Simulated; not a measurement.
The guess for Al2GaP3 was proposed by analogy with related compounds (P3m1, No. 156). Its size is a guess.

```yaml
crystal:
  lattice:
    - [3.86000, 0.00000, 0.00000]
    - [-1.93000, 3.34286, 0.00000]
    - [0.00000, 0.00000, 9.46000]
  atoms:
    - { symbol: Al, position: [0.33333, 0.66667, 0.33330] }
    - { symbol: Al, position: [0.66667, 0.33333, 0.66670] }
    - { symbol: Ga, position: [0.00000, 0.00000, 0.00000] }
    - { symbol: P, position: [0.00000, 0.00000, 0.25000] }
    - { symbol: P, position: [0.66667, 0.33333, 0.91670] }
    - { symbol: P, position: [0.33333, 0.66667, 0.58330] }
```

All numbers below come from DFT PBE, scalar-relativistic, plane waves, PAW. Cutoff 420 eV, Gaussian smearing, Γ-centred meshes. Cell and atoms relax first on a coarse mesh, the cell is then made exact in the group found at 0.06 to 0.08 Å, and last on a converged mesh; the steps can't lower the symmetry of their start. No spin polarisation.

A guess keeps its type if space group and coordination stay and the shape of the cell changes little (axis ratios within about 15 %, angles within 6°); the volume may change.

**Question.** Does this structure survive the relaxation?

**Answer.** It keeps its type. The symmetry stays P3m1 (No. 156). The volume per atom grows by 2.7 %, from 20.3 to 20.9 Å³. The shortest distance goes from 2.36 Å (Al–P and Ga–P) to 2.38 Å (Al–P). The ratio c/a of the conventional cell changes by a factor of 1.00. Counting neighbours within 15 % of an atom's shortest distance, the start has Al 4, Ga 4, P 4 and the end Al 4, Ga 4, P 4.

The last run used a 12×12×4 mesh (in the run's order of axes) for its 6-atom cell and Gaussian smearing of 0.02 eV. A later test with randomly moved atoms came back to the same energy, though modes that don't fit the test's cell weren't probed.

Timing: of two of the runs behind this (PBE cell relaxation; inputs of 6 atoms), the shorter took 4.3 s of wall time and the longer 33 s, on one thread of AMD EPYC 9R45 (Zen 5). Launch command: `dft run input.yaml --threads 1 --pin off --max-ram 2560MiB --backend cpu --events-out ev --progress --plain --runs-dir out`. The hosts were shared with other jobs. The program was a development build.
